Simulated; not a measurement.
Theory: DFT PBE, scalar-relativistic, plane waves, PAW. Settings: cutoff 420 eV, Γ-centred meshes spaced at most about 0.3 Å⁻¹, and about 0.25 Å⁻¹ or finer for metals (2π included), Gaussian smearing. No spin polarisation.

These are static total energies at zero pressure.

Question: Which of these relaxed structures of Ta5Br3 is the lowest in energy?
A.

```xyz
8
Lattice="3.1402 0.0000 0.0000 0.0000 4.9757 0.0000 0.0000 0.0000 9.9430" Properties=species:S:1:pos:R:3 pbc="T T T"
Ta    0.0000    0.0000    4.9715
Ta    0.0000    0.0000    0.0000
Ta    1.5701    2.4879    0.0000
Ta    1.5701    0.0000    7.5884
Ta    1.5701    0.0000    2.3547
Br    0.0000    2.4879    7.7995
Br    0.0000    2.4879    2.1435
Br    1.5701    2.4879    4.9715
```

B.

```xyz
16
Lattice="3.3089 0.0000 0.0000 -1.6544 2.8656 0.0000 0.0000 0.0000 39.2058" Properties=species:S:1:pos:R:3 pbc="T T T"
Ta    0.0000    0.0000   15.4792
Ta    0.0000    1.9104   11.3467
Ta    1.6544    0.9552   13.4129
Ta    0.0000    0.0000   23.7267
Ta    1.6544    0.9552   27.8592
Ta    0.0000    1.9104   25.7929
Ta    0.0000    0.0000   36.0777
Ta    1.6544    0.9552   38.1116
Ta    0.0000    0.0000    3.1282
Ta    0.0000    1.9104    1.0943
Br    0.0000    1.9104   17.3991
Br    0.0000    0.0000    9.4265
Br    1.6544    0.9552   21.8068
Br    0.0000    0.0000   29.7794
Br    0.0000    1.9104   34.1455
Br    1.6544    0.9552    5.0603
```

C.

```xyz
8
Lattice="7.4925 0.0000 0.0000 0.0000 7.4925 0.0000 0.0000 0.0000 3.3860" Properties=species:S:1:pos:R:3 pbc="T T T"
Ta    5.2215    2.2710    0.0000
Ta    2.2710    2.2710    0.0000
Ta    5.2215    5.2215    0.0000
Ta    2.2710    5.2215    0.0000
Ta    3.7462    3.7462    1.6930
Br    0.0000    0.0000    1.6930
Br    3.7462    0.0000    0.0000
Br    0.0000    3.7462    0.0000
```

Answer: B. The next of these, C, lies 0.66 eV/atom higher. Forms: B P-3m1; C P4/mmm; A Pmmm. Counting Br atoms around Ta (those within 1.25 times the shortest such distance or 1.15 times the sum of covalent radii, 1.27 where that leaves under three; a plus sign parts nearer from farther groups; the shortest distance is added where it exceeds 1.18 times the sum of covalent radii; a slash parts the counts of unlike sites): B has Ta 3/3 from 4.4 Å/6+6 from 4.4 Å; C has Ta 2+2/8 from 4.1 Å; A has Ta 4/4+2. All come from invented guesses.

Spin–orbit coupling, which can matter for Ta, is left out. Cells relaxed within their symmetry can be saddle points. Some types were kept out of the candidates beforehand, so the set may lack a known form.
